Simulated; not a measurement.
# Hg (diamond type): a single-point run

The task is a single-point run on Hg (diamond type). The structure is shown as the input types it.

Method: DFT, PBE, PAW with the program's default frozen-core files, scalar-relativistic.

1 further run of the same task is left out (it didn't finish).

## (1) Starting point

Symmetry: Fd-3m, No. 227, cubic system. Conventional cell: a = 6.471 Å, b = 6.471 Å, c = 6.471 Å, α = 90.00°, β = 90.00°, γ = 90.00°. Hg (site symmetry -43m) is surrounded by 4 Hg at 2.80 Å.

Coordinates:

```cif
data_structure
_symmetry_space_group_name_H-M 'Fd-3m:1'
_symmetry_Int_Tables_number 227
_cell_length_a 6.4710
_cell_length_b 6.4710
_cell_length_c 6.4710
_cell_angle_alpha 90.000
_cell_angle_beta 90.000
_cell_angle_gamma 90.000
_cell_volume 270.96
loop_
_atom_site_label
_atom_site_type_symbol
_atom_site_symmetry_multiplicity
_atom_site_Wyckoff_symbol
_atom_site_fract_x
_atom_site_fract_y
_atom_site_fract_z
_atom_site_occupancy
Hg1 Hg 8 b 0.00000 0.50000 0.00000 1
```

## (2) Input and run

The input, input.yaml:

```yaml
crystal:
  lattice:
    - [0.0, 3.2354804097, 3.2354804097]
    - [3.2354804097, 0.0, 3.2354804097]
    - [3.2354804097, 3.2354804097, 0.0]
  atoms:
    - { symbol: Hg, position: [-0.125, -0.125, -0.125] }
    - { symbol: Hg, position: [0.125, 0.125, 0.125] }
kpoints:
  mp_grid: { grid: [11, 11, 11] }
scf:
  occupations: { method: fermi_dirac, width: 1.0 }
  max_iter: 75
hamiltonian:
  xc: pbe
  pseudopotentials: { kind: paw, partial_waves: polarizable }
output:
  forces: true
  stress: true
  eigenvalues: true
```

Command:

```sh
$ dft run input.yaml --threads 1 --pin off --max-ram 2048MiB --backend cpu --events-out ev --progress --plain --runs-dir out
```

The program printed:

```text
band count auto-derived: 37 (N_el = 40.0; filled up to band 20; 24 by the electrons, moments and atoms)
Engine: dft
Pseudopotentials: kind: paw
Pseudopotential: Hg, paw, valence charge 20, recommended cutoff 420 eV (normal)
Functional definition: PBE
  parameter kappa = 0.804
  parameter beta = 0.06672455060314922
  exchange = pbe_x(kappa = kappa, mu = beta*pi^2/3)
  correlation = pbe_c(beta = beta)
Crystal: 2 atoms, lattice volume = 67.740 Å³
Basis set: ecut = 420 eV, 1363 PW (Γ), exchange–correlation on 64×64×64 points (8 copies of the dense FFT grid, shifted against one another)
Bands: 37, of which v1, the nominal top of the filled ones, is band 20 counted from 1 (19 counted from 0)
Symmetry: 48 space group operations
Space group: Fd-3m (ITA 227), of the structure as read, at distance tolerance 4.1e-5 Å
k-points: 56 of 1331
Non-local potential: Hg, projectors of the file, l = 0: 3, l = 1: 2, l = 2: 2, l = 3: 1
PAW form: soft (Blöchl's): semilocal exchange-correlation on the pseudo side does not see the compensation charge
PAW one-centre angular grid: Hg, 590 points (default); XC on 64 Gauss nodes
Initial density: superposition of atomic densities (neutral atoms: chi_scale 0, normalization atom), corrected by the library's trained network
Initial wavefunctions: pseudopotential atomic-orbital guess
Functional: x = pbe(κ = 0.804, μ = 0.2195149727645171), c = pbe(β = 0.06672455060314922)
Partial waves of Hg: polarizable
SCF iter   1: F=—  HF=-27627.755252 eV  |F-HF|=—  |Δ(HF+E_count)|=         —  Δρ=3.52e-3  dr2=1.46e-2  ethr=1.77e-3  ⟨swp⟩=8.2  Hψ=9481  notcnv=0
preconditioner: auto → none  [metal: Δε(μ)=0.017 eV  Ē_g=18.672 eV  σ=1.000 eV  W_gap=0.00  n_scr=14 (ndim 8)  ℏωp=22.1 eV  f_vac=0.231  D(μ)=0.76/eV (n_scr^D=0)  sad-step TF]
SCF iter   2: F=—  HF=-27627.754578 eV  |F-HF|=—  |Δ(HF+E_count)|=   6.74e-4  Δρ=2.08e-3  dr2=6.13e-3  ethr=3.64e-5  ⟨swp⟩=1.1  Hψ=2584  notcnv=0
SCF iter   3: F=—  HF=-27627.753537 eV  |F-HF|=—  |Δ(HF+E_count)|=   1.04e-3  Δρ=4.70e-4  dr2=1.57e-4  ethr=1.53e-5  ⟨swp⟩=2.8  Hψ=3057  notcnv=0
SCF iter   4: F=—  HF=-27627.753669 eV  |F-HF|=—  |Δ(HF+E_count)|=   1.32e-4  Δρ=9.80e-5  dr2=5.00e-6  ethr=3.91e-7  ⟨swp⟩=2.6  Hψ=3231  notcnv=0
SCF iter   5: F=—  HF=-27627.753670 eV  |F-HF|=—  |Δ(HF+E_count)|=   1.43e-6  Δρ=1.79e-5  dr2=1.66e-7  ethr=1.25e-8  ⟨swp⟩=2.4  Hψ=3066  notcnv=0
SCF iter   6: F=-27627.753670 eV  HF=-27627.753670 eV  |F-HF|=4.90e-8  |Δ(HF+E_count)|=   2.15e-7  Δρ=9.74e-6  dr2=6.27e-8  ethr=2.50e-10  ⟨swp⟩=7.3  Hψ=8609  notcnv=0
SCF 1 converged in 6 iterations: F = -27627.753670 eV  dr2 = 6.27e-8
SCF converged after 6 iterations
Free energy (F): -27627.753670 eV
Harris-Foulkes:  -27627.753670 eV  (|F-HF|=4.90e-8)
Internal energy: -27625.123650 eV  (E = F + TS)
E sigma→0 (E₀):  -27626.438660 eV
Entropy (-TS):   -2.630021 eV (-1315.010 meV/atom)
Fermi energy:    8.939378 eV
--- Per-component energies (eV) ---
  E_band       = -1008.968010
  E_kinetic    = 1209.291035
  E_local      = -6753.311569  (includes V_loc(G=0)·N_el)
  E_nonlocal   = 143.749931
  E_hartree    = 2899.781281
  E_xc         = -440.847410
  E_vxc        = -524.455401  (∫ρ·V_xc dr)
  E_paw        = -19888.953230  (= ΣΔE_a)
  E_vpaw       = -883.832105  (= ΣTr[D̂ρ^β])
  E_aug_tail   = 0.001840  (compensation charges beyond the density's cutoff)
  E_ewald      = -4794.835528
  E_smearing   = -2.630021  (= −TS)
  E_closure    = -0.000000  (closes the sum)
  Σ components = -27627.753670   (vs F -27627.753670, Δ=0.00e0)
--- Forces (eV/Å), atoms counted from 1 ---
  atom   1  Hg    -0.00000000    -0.00000000    -0.00000000
  atom   2  Hg    -0.00000000    -0.00000000     0.00000000
  max |Σ_I F_I| component: 3.70e-17 eV/Å
--- Stress (GPa, compression-positive) ---
        4.404697       0.000000       0.000000
        0.000000       4.404697       0.000000
        0.000000       0.000000       4.404697
  P = ⅓ Tr σ = 4.4047 GPa (44.047 kbar)
--- Band table (eV; the first three rows and the last of 56) ---
  k-point 0: bands = ["-105.9160", "-105.9080", "-54.3872", "-54.3872", "-54.3872", "-54.3243", "-54.3243", "-54.3243", "1.4317", "1.4317", "1.4317", "1.4465", "1.5059", "1.5059", "2.6960", "2.6960", "2.6960", "3.1034", "3.1034", "12.9800", "14.6786", "14.6786", "14.6786", "15.9899", "15.9899", "15.9899", "16.2372", "19.5976", "19.5976", "19.5976", "21.5799", "22.4711", "22.4711", "28.7524", "28.7524", "28.7524", "34.5073"]
  k-point 1: bands = ["-105.9159", "-105.9081", "-54.3876", "-54.3876", "-54.3867", "-54.3248", "-54.3240", "-54.3240", "1.3842", "1.3842", "1.4287", "1.5015", "1.5689", "1.5689", "2.6837", "2.6837", "2.7269", "3.1107", "3.1107", "12.1848", "14.3121", "14.3271", "14.3271", "16.0520", "16.3498", "16.3498", "17.5367", "19.2473", "19.4892", "19.4892", "22.3123", "22.8282", "22.8283", "28.5511", "28.5511", "28.8057", "33.0482"]
  k-point 2: bands = ["-105.9156", "-105.9084", "-54.3886", "-54.3886", "-54.3855", "-54.3261", "-54.3229", "-54.3229", "1.3383", "1.3383", "1.4206", "1.6285", "1.6517", "1.6517", "2.6614", "2.6614", "2.8624", "3.1243", "3.1243", "10.6318", "13.7454", "13.7454", "13.8986", "16.8736", "16.8736", "16.9129", "17.9689", "19.4339", "19.4339", "20.1631", "23.7048", "23.7048", "23.7908", "27.8790", "27.8790", "28.9571", "30.6763"]
  k-point 55: bands = ["-105.9124", "-105.9116", "-54.3968", "-54.3958", "-54.3598", "-54.3520", "-54.3158", "-54.3148", "1.1731", "1.2053", "1.5718", "1.6598", "2.0793", "2.2306", "2.2511", "2.3889", "3.2973", "3.3320", "5.5971", "6.1766", "9.3987", "10.1161", "16.0706", "17.3013", "17.6310", "17.7373", "22.5771", "22.6638", "23.4802", "23.7215", "24.7678", "25.2793", "25.7064", "25.9270", "28.9841", "29.5830", "30.2115"]
```

Run time: 3.5 s. Hardware: 1 thread of INTEL XEON PLATINUM 8581C at 2.10GHz (Emerald Rapids), shared host; peak memory 0.46 GiB.

## (3) Checking the result

The run converged and reported no error. That alone doesn't make the input a sound one.

In the input, scf.occupations.width is 1.0. The width is far wider than usual, so occupations near the Fermi level are blurred and the entropy term grows. A Fermi-Dirac width of 1 eV is an electron temperature of 11600 K.

Run again and compare: set scf.occupations.width to 0.05.

## (4) Second run, to compare

Other changes include scf.max_iter.

input.yaml: that of step 2 with these lines changed.

```diff
@@ -11,4 +11,3 @@
 scf:
-  occupations: { method: fermi_dirac, width: 1.0 }
-  max_iter: 75
+  occupations: { method: fermi_dirac, width: 0.05 }
 hamiltonian:
```

Command:

```sh
$ dft run input.yaml --threads 1 --pin off --max-ram 2048MiB --backend cpu --events-out ev --progress --plain --runs-dir out
```

From the output:

```text
[...]
Basis set: ecut = 420 eV, 1363 PW (Γ), exchange–correlation on 64×64×64 points (8 copies of the dense FFT grid, shifted against one another)
[...]
k-points: 56 of 1331
[...]
SCF iter   1: F=—  HF=-27626.518663 eV  |F-HF|=—  |Δ(HF+E_count)|=         —  Δρ=6.57e-4  dr2=1.88e-4  ethr=1.77e-3  ⟨swp⟩=6.0  Hψ=5351  notcnv=0
preconditioner: auto → none  [metal: Δε(μ)=0.094 eV  Ē_g=10.611 eV  σ=0.050 eV  W_gap=0.41  n_scr=14 (ndim 8)  ℏωp=22.1 eV  f_vac=0.231  D(μ)=0.91/eV (n_scr^D=0)  sad-step TF]
SCF iter   2: F=—  HF=-27626.520838 eV  |F-HF|=—  |Δ(HF+E_count)|=   2.17e-3  Δρ=2.77e-4  dr2=3.70e-5  ethr=4.70e-7  ⟨swp⟩=3.0  Hψ=3317  notcnv=0
[...]
SCF iter   5: F=—  HF=-27626.521039 eV  |F-HF|=—  |Δ(HF+E_count)|=   1.53e-6  Δρ=1.66e-5  dr2=1.07e-7  ethr=2.32e-9  ⟨swp⟩=2.0  Hψ=1990  notcnv=0
SCF iter   6: F=-27626.521040 eV  HF=-27626.521040 eV  |F-HF|=6.77e-10  |Δ(HF+E_count)|=   1.78e-7  Δρ=1.25e-6  dr2=7.58e-10  ethr=2.50e-10  ⟨swp⟩=5.5  Hψ=5390  notcnv=0
[...]
SCF converged after 6 iterations
Free energy (F): -27626.521040 eV
[...]
E sigma→0 (E₀):  -27626.517208 eV
[...]
Fermi energy:    9.506813 eV
[...]
  P = ⅓ Tr σ = 4.1775 GPa (41.775 kbar)
[...]
```

It took 2.1 s on 1 thread of INTEL XEON PLATINUM 8581C at 2.10GHz (Emerald Rapids), shared host; peak memory 0.45 GiB.

| run | ending | energy change | pressure (GPa) | gap (eV) | force (eV/Å) | cycles | time |
| --- | --- | --- | --- | --- | --- | --- | --- |
| first try | converged | +39.3 meV/atom (σ→0) | 4.4 | 0.00 | 0.00 | 6 | 3.5 s |
| second try | converged | 0 | 4.2 | 0.00 | 0.00 | 6 | 2.1 s |

## (5) Results

```
                           quantity                      value
                          first try    converged, 6 SCF cycles
                 fault in the input      smearing far too wide
                         second try    converged, 6 SCF cycles
energy (zero set by the potentials)             -27626.5210 eV
                           pressure                   4.18 GPa
                    gap on the mesh  none (metal on this mesh)
                      largest force                 0.000 eV/Å
```

In words: Both runs converge, but the first lies +39.3 meV/atom from the second (σ→0 energies, a poor extrapolation at such a width). The second, on usual settings, is the one to trust of the two, though its own convergence isn't tested here.
